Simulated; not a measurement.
## LuBi in the WC-type structure

The computed numbers are results of r²SCAN, scalar-relativistic (no spin polarisation) in a plane-wave PAW code at 500 eV, Γ-centred 10×10×10 mesh, 0.05 eV Gaussian smearing; PAW files: the program's generated set soft_2.

```cif
data_structure
_symmetry_space_group_name_H-M 'P 1'
_symmetry_Int_Tables_number 1
_cell_length_a 4.2701
_cell_length_b 4.2701
_cell_length_c 3.9081
_cell_angle_alpha 90.000
_cell_angle_beta 90.000
_cell_angle_gamma 120.000
_cell_volume 61.71
loop_
_atom_site_label
_atom_site_type_symbol
_atom_site_fract_x
_atom_site_fract_y
_atom_site_fract_z
_atom_site_occupancy
Lu1 Lu 0.00000 0.00000 0.00000 1
Bi1 Bi 0.66667 0.33333 0.50000 1
```

This is a trial structure: such lanthanide and actinide compounds mostly take the rock-salt structure.

Path: Γ–M–K–Γ–A–L–H–A | L–M | H–K, with Γ = (0.000, 0.000, 0.000), M = (0.500, 0.000, 0.000), K = (0.333, 0.333, 0.000), A = (0.000, 0.000, 0.500), L = (0.500, 0.000, 0.500), H = (0.333, 0.333, 0.500) in reciprocal vectors of the calculation's cell.

Is it a metal or an insulator, and if it has a gap, where are the band edges on this path?

A semimetal or zero-gap crystal: the filled and empty bands only touch or barely overlap.

Bands as a text map, energy in eV from the Fermi level (dashes), each leg drawn with the same width:
```
  4.86 |         *             **  **  *          *      *   *     ** **   
  4.57 |    *** *         *   *  **     ****************  **       ****    
  4.29 |** *   *           ***    * ****        **   * ***    *  **  *     
  4.00 |  **               *     *   *   *     *   *    *      *      *    
  3.71 |  ***             **       **        ** ****     *  **  *  *** *   
  3.43 |     ******     **  *   *    *    ******    *   * ****** **    **  
  3.14 |****   *** **  *   ***        **** **       ****  **  *****     ** 
  2.86 |    ******** **  **   **  *      *   *       *         ****       *
  2.57 |     *    ***   ***    *        *     *             *         *  * 
  2.29 |  ***       ****   *     *             *      *      **      * ** *
  2.00 | *            *     * * *      *        *  *   *                 **
  1.71 |*            * *     *  ***  **          **     *          **    * 
  1.43 |            *              ***                  **              *  
  1.14 |           *    *      *      *                                *   
  0.86 |          *           *                   *    *           ****    
  0.57 |         *       *             *        ** *  *      **            
  0.29 |**                * **          **   ***    **      *  **          
  0.00 |*********----------***------------***-------------**-----**--------
 -0.29 |    *            **        ***                  **                 
 -0.57 |     ************        **  **                 *        **       *
 -0.86 |     ***              * *     **               *         **      * 
 -1.14 |*****   *          *****                      **       **          
 -1.43 | *                *             **           *       **         *  
 -1.71 |         *       *  *          *  ****            ***  *           
 -2.00 |          *            *              ******* *            *   *   
 -2.29 |  *             *               *                     *     *      
 -2.57 |           *       *                         *                *    
 -2.86 |            *  *                 *                   *       *     
        Γ      M      K      Γ      A      L      H      AL       MH      K
```

Formal charges Lu³⁺, Bi³⁻ balance and leave closed shells on every ion, yet the run finds no gap: the anions' valence bands overlap the cations' empty bands by 0.1 eV on the mesh. Semilocal functionals make gaps too small, by up to about 1 eV in such compounds, so the real crystal may have a narrow gap or be a semimetal.

It ran for 91 s on 2 threads of Arm Neoverse V2, with other jobs on the host, peak memory 0.68 GiB.

Scalar-relativistic only: spin–orbit splittings of the heavy atoms' levels are missing.
